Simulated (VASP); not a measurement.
**CdS in VASP: one cell, several levels of theory**

Wurtzite CdS is computed at one geometry. Runs: PBE, LDA, PBEsol.

The runs shown are made with VASP 6.6.1. PAW datasets, plane waves. Calculated at 0 K for a non-magnetic cell.

**Measured values to compare with.**

A printed reference work, monograph reports, for a bulk crystal of CdS at 300 K: band gap 2.482 eV (direct).

How close the calculation comes is told below.

**1. The system as given**

The cell comes from an earlier relaxation with r2SCAN in another program.

It is hexagonal, P6_3mc (No. 186); a = 4.165 Å, c = 6.766 Å in the conventional setting, 25.41 Å³ an atom. Cd has 4 S at 2.54–2.55 Å; S has 4 Cd at 2.54–2.55 Å.

Structure file:

```
CELL_PARAMETERS angstrom
4.16460 0.00000 0.00000
-2.08230 3.60665 0.00000
0.00000 0.00000 6.76601
ATOMIC_POSITIONS crystal
Cd 0.33333 0.66667 0.99904
Cd 0.66667 0.33333 0.49904
S 0.33333 0.66667 0.37596
S 0.66667 0.33333 0.87596
```

**2. PBE**

INCAR reads:

```
ENCUT = 520.000000
SIGMA = 0.020000
EDIFF = 1.00e-07
GGA = PE
PREC = Accurate
IBRION = -1
ISIF = 2
ISMEAR = -1
NBANDS = 26
NELM = 120
NSW = 0
LASPH = .TRUE.
LCHARG = .FALSE.
LWAVE = .FALSE.
LREAL = .FALSE.
```

KPOINTS reads:

```
KPOINTS created by Atomic Simulation Environment
0
Gamma
12 12 4
0 0 0
```

KPOINTS_OPT reads:

```
special points
6
Reciprocal
0.0000000000 0.0000000000 0.0000000000 1
0.5000000000 0.0000000000 0.0000000000 1
0.3333333333 0.3333333333 0.0000000000 1
0.0000000000 0.0000000000 0.5000000000 1
0.5000000000 0.0000000000 0.5000000000 1
0.3333333333 0.3333333333 0.5000000000 1
```

POSCAR reads:

```
Cd S
 1.0000000000000000
     4.1646012904023975    0.0000000000000000    0.0000000000000000
    -2.0823006452011987    3.6066505141219301   -0.0000000000000000
     0.0000000000000000   -0.0000000000000000    6.7660104564743984
 Cd  S
   2   2
Cartesian
  0.0000000000000000  2.4044336760812866 -0.0065164628796503
  2.0823006452011987  1.2022168380406433  3.3764887653575490
  0.0000000000000000  2.4044336760812866  2.5437703840575496
  2.0823006452011987  1.2022168380406433  5.9267756122947475
```

Potentials: the recommended PBE PAW datasets, 36 valence electrons in the neutral cell.

Run with:

```bash
$ mpirun -np 1 vasp_std
```

Standard output, without the iteration lines:

```text
POSCAR found type information on POSCAR CdS
 POSCAR found :  2 types and       4 ions
 LDA part: xc-table for (Slater+PW92), standard interpolation
 POSCAR, INCAR and KPOINTS ok, starting setup
 FFT: planning ... GRIDC
 FFT: planning ... GRID_SOFT
 FFT: planning ... GRID
 WAVECAR not read
 entering main loop
 Start KPOINTS_OPT (optional k-point list driver)
k-point batch [1-6\6]
```

OSZICAR:

```text
N       E                     dE             d eps       ncg     rms          rms(c)
DAV:   1     0.246144338797E+03    0.24614E+03   -0.17520E+04  2964   0.127E+03
DAV:   2     0.319065695654E+00   -0.24583E+03   -0.23703E+03  3262   0.317E+02
DAV:   3    -0.132316810222E+02   -0.13551E+02   -0.13467E+02  3530   0.743E+01
DAV:   4    -0.133731288687E+02   -0.14145E+00   -0.14133E+00  3372   0.732E+00
DAV:   5    -0.133753065131E+02   -0.21776E-02   -0.21775E-02  3548   0.907E-01    0.109E+01
DAV:   6    -0.123060297601E+02    0.10693E+01   -0.19166E+00  3890   0.141E+01    0.867E+00
DAV:   7    -0.122871130805E+02    0.18917E-01   -0.70651E-01  3094   0.447E+00    0.397E+00
DAV:   8    -0.122846744231E+02    0.24387E-02   -0.82628E-02  3206   0.283E+00    0.520E-01
DAV:   9    -0.122833712579E+02    0.13032E-02   -0.14077E-02  3274   0.146E+00    0.149E-01
DAV:  10    -0.122836011708E+02   -0.22991E-03   -0.12102E-03  3164   0.342E-01    0.117E-01
DAV:  11    -0.122837575766E+02   -0.15641E-03   -0.28033E-04  3308   0.116E-01    0.837E-02
DAV:  12    -0.122837543471E+02    0.32295E-05   -0.14246E-04  3122   0.882E-02    0.153E-02
DAV:  13    -0.122837564089E+02   -0.20617E-05   -0.17691E-05  3476   0.271E-02    0.747E-03
DAV:  14    -0.122837572254E+02   -0.81656E-06   -0.24546E-06  3048   0.137E-02    0.691E-03
DAV:  15    -0.122837570169E+02    0.20850E-06   -0.36565E-07  3468   0.374E-03    0.270E-03
DAV:  16    -0.122837570177E+02   -0.81764E-09   -0.29579E-08  2080   0.978E-04
   1 F= -.12283757E+02 E0= -.12283757E+02  d E =-.145548E-10
       N       E                     dE             ncg
DAV:   1     0.360793490946E+04   -0.45019E+04      312
DAV:   2     0.214719193690E+04   -0.14607E+04      342
DAV:   3     0.206936538089E+04   -0.77827E+02      382
DAV:   4     0.206861133037E+04   -0.75405E+00      350
DAV:   5     0.206860017695E+04   -0.11153E-01      386
DAV:   6     0.206859991707E+04   -0.25988E-03      360
DAV:   7     0.206859990950E+04   -0.75735E-05      378
DAV:   8     0.206859990926E+04   -0.24109E-06      368
DAV:   9     0.206859990925E+04   -0.68762E-08      254
```

The lines after F= are the extra pass for the points of KPOINTS_OPT, at fixed density; their E is not a total energy.

From OUTCAR:

```text
k-points           NKPTS =     57   k-points in BZ     NKDIM =     57   number of bands    NBANDS=     26

   NELECT =      36.0000    total number of electrons

   dimension x,y,z NGX =    32 NGY =   32 NGZ =   50
   dimension x,y,z NGXF=    64 NGYF=   64 NGZF=  100

  energy-cutoff  :      520.00
  volume of cell :      101.63
      direct lattice vectors                 reciprocal lattice vectors
     4.164601290  0.000000000  0.000000000     0.240119025  0.138632784  0.000000000
    -2.082300645  3.606650514  0.000000000     0.000000000  0.277265567  0.000000000
     0.000000000  0.000000000  6.766010456     0.000000000  0.000000000  0.147797584

 k-points in reciprocal lattice and weights: KPOINTS created by Atomic Simulation Env
   0.00000000  0.00000000  0.00000000       0.002
   0.08333333  0.00000000  0.00000000       0.010
   0.16666667  0.00000000  0.00000000       0.010
   0.25000000 -0.00000000  0.00000000       0.010
   0.33333333  0.00000000  0.00000000       0.010
   0.41666667  0.00000000  0.00000000       0.010
   0.50000000 -0.00000000  0.00000000       0.005
   0.08333333  0.08333333  0.00000000       0.010
[... 49 more k-points ...]

 E-fermi :   1.4982

 k-point     1 :       0.0000    0.0000    0.0000
  band No.  band energies     occupation
      1     -11.1188      2.00000
      2     -10.7081      2.00000
      3      -6.5128      2.00000
      4      -6.5079      2.00000
      5      -6.5079      2.00000
      6      -6.4284      2.00000
      7      -6.4284      2.00000
      8      -6.1163      2.00000
      9      -6.1163      2.00000
     10      -6.0298      2.00000
     11      -6.0298      2.00000
     12      -5.7015      2.00000
     13      -3.1282      2.00000
     14       0.3802      2.00000
     15       0.3802      2.00000
     16       1.0723      2.00000
     17       1.1089      2.00000
     18       1.1089      2.00000
     19       2.2839      0.00000
     20       3.8710      0.00000
     21       7.5868      0.00000
     22       7.5868      0.00000
     23       7.9097      0.00000
     24       8.6779      0.00000
     25       8.6779      0.00000
     26       8.7627      0.00000

 k-point     2 :       0.0833    0.0000    0.0000
  band No.  band energies     occupation
      1     -11.0949      2.00000
      2     -10.6974      2.00000
      3      -6.5072      2.00000
      4      -6.4979      2.00000
      5      -6.4878      2.00000
      6      -6.4175      2.00000
      7      -6.4148      2.00000
      8      -6.1215      2.00000
      9      -6.1166      2.00000
     10      -6.0404      2.00000
     11      -6.0277      2.00000
     12      -5.6851      2.00000
     13      -3.0812      2.00000
     14       0.0883      2.00000
     15       0.2942      2.00000
     16       0.6583      2.00000
     17       1.0248      2.00000
     18       1.0606      2.00000
     19       2.7225      0.00000
     20       4.1554      0.00000
     21       7.3306      0.00000
     22       7.6956      0.00000
     23       8.0206      0.00000
     24       8.4828      0.00000
     25       8.7032      0.00000
     26       8.8274      0.00000

 k-point     3 :       0.1667    0.0000    0.0000
  band No.  band energies     occupation
      1     -11.0285      2.00000
      2     -10.6694      2.00000
      3      -6.4837      2.00000
      4      -6.4722      2.00000
      5      -6.4361      2.00000
      6      -6.3825      2.00000
      7      -6.3772      2.00000
      8      -6.1354      2.00000
      9      -6.1145      2.00000
     10      -6.0634      2.00000
     11      -6.0222      2.00000
     12      -5.6425      2.00000
     13      -2.9516      2.00000
     14      -0.5654      2.00000
     15      -0.0786      2.00000
     16       0.0739      2.00000
     17       0.8789      2.00000
     18       0.9264      2.00000
     19       3.4215      0.00000
     20       4.7238      0.00000
     21       6.8843      0.00000
     22       7.9202      0.00000
     23       7.9502      0.00000
     24       8.4530      0.00000
     25       8.6224      0.00000
     26       9.2423      0.00000

 k-point     4 :       0.2500   -0.0000    0.0000
  band No.  band energies     occupation
      1     -10.9342      2.00000
      2     -10.6342      2.00000
      3      -6.4551      2.00000
      4      -6.4415      2.00000
      5      -6.3602      2.00000
      6      -6.3256      2.00000
      7      -6.3104      2.00000
      8      -6.1524      2.00000
      9      -6.1038      2.00000
     10      -6.0819      2.00000
     11      -6.0146      2.00000
     12      -5.5864      2.00000
     13      -2.7879      2.00000
     14      -1.2577      2.00000
     15      -0.8000      2.00000
     16      -0.2018      2.00000
     17       0.6378      2.00000
     18       0.7423      2.00000
     19       4.0528      0.00000
     20       5.0877      0.00000
     21       6.6236      0.00000
     22       7.5139      0.00000
     23       8.1599      0.00000
     24       8.5635      0.00000
     25       9.0846      0.00000
     26       9.5967      0.00000

 k-point     5 :       0.3333    0.0000    0.0000
  band No.  band energies     occupation
      1     -10.8337      2.00000
      2     -10.6048      2.00000
      3      -6.4326      2.00000
      4      -6.4174      2.00000
      5      -6.2978      2.00000
      6      -6.2747      2.00000
      7      -6.2068      2.00000
      8      -6.1609      2.00000
      9      -6.0827      2.00000
     10      -6.0547      2.00000
     11      -6.0057      2.00000
     12      -5.5377      2.00000
     13      -2.7249      2.00000
     14      -1.7715      2.00000
     15      -1.3620      2.00000
     16      -0.4572      2.00000
     17       0.3256      2.00000
     18       0.5603      2.00000
     19       4.5038      0.00000
     20       5.0981      0.00000
     21       6.4889      0.00000
     22       7.3050      0.00000
     23       8.2060      0.00000
     24       8.8985      0.00000
     25       9.4370      0.00000
     26       9.8893      0.00000

 k-point     6 :       0.4167    0.0000    0.0000
  band No.  band energies     occupation
      1     -10.7522      2.00000
      2     -10.5912      2.00000
      3      -6.4208      2.00000
      4      -6.4044      2.00000
      5      -6.2508      2.00000
      6      -6.2389      2.00000
      7      -6.1943      2.00000
      8      -6.1535      2.00000
      9      -6.0596      2.00000
     10      -5.9977      2.00000
     11      -5.8927      2.00000
     12      -5.5433      2.00000
     13      -2.8440      2.00000
     14      -2.1495      2.00000
     15      -1.4943      2.00000
     16      -0.6349      2.00000
     17       0.0167      2.00000
     18       0.4290      2.00000
     19       4.7323      0.00000
     20       5.0200      0.00000
     21       6.3129      0.00000
     22       7.3754      0.00000
     23       8.1710      0.00000
     24       9.1069      0.00000
     25       9.5426      0.00000
     26      10.6857      0.00000

 k-point     7 :       0.5000   -0.0000    0.0000
  band No.  band energies     occupation
      1     -10.7186      2.00000
      2     -10.5900      2.00000
      3      -6.4176      2.00000
      4      -6.4006      2.00000
      5      -6.2263      2.00000
      6      -6.2222      2.00000
      7      -6.2098      2.00000
      8      -6.1524      2.00000
      9      -6.0494      2.00000
     10      -5.9943      2.00000
     11      -5.7460      2.00000
     12      -5.6100      2.00000
     13      -2.9134      2.00000
     14      -2.3298      2.00000
     15      -1.4412      2.00000
     16      -0.6983      2.00000
     17      -0.1296      2.00000
     18       0.3814      2.00000
     19       4.7934      0.00000
     20       4.9877      0.00000
     21       6.2316      0.00000
     22       7.4581      0.00000
     23       8.1494      0.00000
     24       9.1991      0.00000
     25       9.4861      0.00000
     26      11.1704      0.00000

 k-point     8 :       0.0833    0.0833    0.0000
  band No.  band energies     occupation
      1     -11.0498      2.00000
      2     -10.6781      2.00000
      3      -6.4907      2.00000
      4      -6.4807      2.00000
      5      -6.4528      2.00000
      6      -6.3974      2.00000
      7      -6.3865      2.00000
      8      -6.1297      2.00000
      9      -6.1171      2.00000
     10      -6.0568      2.00000
     11      -6.0240      2.00000
     12      -5.6557      2.00000
     13      -2.9926      2.00000
     14      -0.3345      2.00000
     15      -0.0160      2.00000
     16       0.2501      2.00000
     17       0.9296      2.00000
     18       0.9448      2.00000
     19       3.2434      0.00000
     20       4.5897      0.00000
     21       7.0276      0.00000
     22       7.7008      0.00000
     23       8.1736      0.00000
     24       8.3151      0.00000
     25       8.6661      0.00000
     26       9.1033      0.00000

[... the tables of k-points 9 to 57 left out ...]

  Total        1.0654628      1.0654628      1.1165938      0.0000000      0.0000000      0.0000000
  in kB       16.7972706     16.7972706     17.6033633      0.0000000      0.0000000      0.0000000
  external PRESSURE =      17.0659682 kB  Pullay stress =       0.0000000 kB

 POSITION                                       TOTAL-FORCE (eV/Angst)
 -----------------------------------------------------------------------------------
      0.00000      2.40443      6.75949        -0.000000      0.000000      0.000961
      2.08230      1.20222      3.37649         0.000000     -0.000000      0.000961
      0.00000      2.40443      2.54377         0.000000      0.000000     -0.000961
      2.08230      1.20222      5.92678        -0.000000     -0.000000     -0.000961
 -----------------------------------------------------------------------------------
    total drift:                               -0.000000     -0.000000     -0.001048

  FREE ENERGIE OF THE ION-ELECTRON SYSTEM (eV)
  ---------------------------------------------------
  free  energy   TOTEN  =       -12.2837570177 eV

  energy  without entropy=      -12.2837570177  energy(sigma->0) =      -12.28375702
```

Run time: 57 s. Hardware: 1 MPI rank of Intel Xeon 6975P-C, shared host; peak memory 0.33 GiB.

The levels at the points of KPOINTS_OPT are read from vasprun.xml.

Band energies at the special points (eV, zero at the top of v, the last band that the electrons fill by count):

```
point    v−1      v     c   c+1
    Γ   0.00   0.00  1.18  2.76
    M  -1.24  -0.73  3.68  3.88
    K  -1.78  -1.59  4.71  5.04
    A  -0.38  -0.38  2.81  2.81
    L  -1.27  -1.27  3.48  3.48
    H  -1.07  -1.07  4.37  4.37
```

The PBE gap is 1.18 eV, direct at Γ. Pressure: 1.71 GPa; the forces vanish within 0.01 eV/Å.

(Part 1 of 3 ends here.)
